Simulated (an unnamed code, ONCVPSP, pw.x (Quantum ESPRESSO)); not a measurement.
**What a changed setting does to a pw.x run (bcc Ta)**

Potential: optimised norm-conserving Vanderbilt (ONCV), ONCVPSP 4.0.1.1 (patched build), LDA (Perdew-Wang 92); core [Kr] 4d10 4f14, reference 5s2 5p6 5d3 6s2; waves: 5s+6s: rc 1.70 bohr, ncon 4, nbas 8, qcut 8.3 1/bohr, 2 projectors; 5p: rc 1.80 bohr, ncon 4, nbas 8, qcut 8.6 1/bohr, 2 projectors, debl 2.6 Ha; 5d: rc 2.80 bohr, ncon 3, nbas 8, qcut 5.7 1/bohr, 2 projectors, debl 0.2 Ha; f scattering state at 0.04 Ha: rc 2.30 bohr, ncon 4, nbas 7, qcut 5.6 1/bohr, 1 projector; local part: polynomial inside 1.10 bohr (lpopt 4, dvloc0 6 Ha); core correction: Teter function, fcfact 5.25, rcfact 1.65.

The reference run (k-mesh 14³, cutoffs 65/260 Ry, Fermi–Dirac 0.01 Ry, mixing_beta 0.4, conv_thr 1e-9, no spin) gives 0.34 GPa at 17.128 Å³/atom, where all-electron LAPW gives 1.38 GPa. This run, with its own iteration cap, changes conv_thr to 1e-06.

```
&control
  calculation='scf', prefix='x', pseudo_dir='./', outdir='./tmp', tstress=.true., disk_io='none'
/
&system
  ibrav=0, nat=1, ntyp=1, ecutwfc=65, ecutrho=260, nbnd=14,
  occupations='smearing', smearing='fd', degauss=0.01
/
&electrons
  conv_thr=1e-06, mixing_beta=0.4, electron_maxstep=60
/
ATOMIC_SPECIES
Ta 1.0 Ta.UPF
CELL_PARAMETERS angstrom
  -1.62386113 1.62386113 1.62386113
  1.62386113 -1.62386113 1.62386113
  1.62386113 1.62386113 -1.62386113
ATOMIC_POSITIONS crystal
Ta 0.0000 0.0000 0.0000
K_POINTS automatic
14 14 14 0 0 0
```

```bash
pw.x < Ta.scf.in > Ta.scf.out
```

Problem. How does the run end?

Solution. It converges in 5 iterations; the free energy moves by +0.0 meV/atom and the pressure by -0.08 GPa.

```
Message from routine setup:
     using ibrav=0 with symmetry is DISCOURAGED, use correct ibrav instead
     lattice parameter (alat)  =       5.3151  a.u.
     unit-cell volume          =     115.5855 (a.u.)^3
     number of electrons       =        13.00
     number of Kohn-Sham states=           14
     kinetic-energy cutoff     =      65.0000  Ry
     charge density cutoff     =     260.0000  Ry
     scf convergence threshold =      1.0E-06
     Exchange-correlation= SLA  PW   NOGX NOGC
     number of k points=   104  Fermi-Dirac smearing, width (Ry)=  0.0100
     iteration #  1     ecut=    65.00 Ry     beta= 0.40
     total energy              =    -141.23068558 Ry
     estimated scf accuracy    <       0.01944854 Ry
     iteration #  2     ecut=    65.00 Ry     beta= 0.40
     total energy              =    -141.23026658 Ry
     estimated scf accuracy    <       0.00323417 Ry
     iteration #  3     ecut=    65.00 Ry     beta= 0.40
     total energy              =    -141.23071102 Ry
     estimated scf accuracy    <       0.00011975 Ry
     iteration #  4     ecut=    65.00 Ry     beta= 0.40
     total energy              =    -141.23071801 Ry
     estimated scf accuracy    <       0.00000187 Ry
     iteration #  5     ecut=    65.00 Ry     beta= 0.40
     the Fermi energy is    19.2895 ev
!    total energy              =    -141.23071845 Ry
     estimated scf accuracy    <       0.00000008 Ry
     smearing contrib. (-TS)   =      -0.00533328 Ry
     The total energy is F=E-TS. E is the sum of the following terms:
     one-electron contribution =     -12.07622038 Ry
     hartree contribution      =      13.77416100 Ry
     xc contribution           =     -42.71152389 Ry
     ewald contribution        =    -100.21180190 Ry
     convergence has been achieved in   5 iterations
          total   stress  (Ry/bohr**3)                   (kbar)     P=        2.62
     Message from routine punch:
     Nothing written, as per user request (disk_io='none')
```

The run took about 13 s on one core of a shared host (Neoverse-V2, 96 threads, 742 GiB, load 47).

Quantum ESPRESSO was version 7.5.
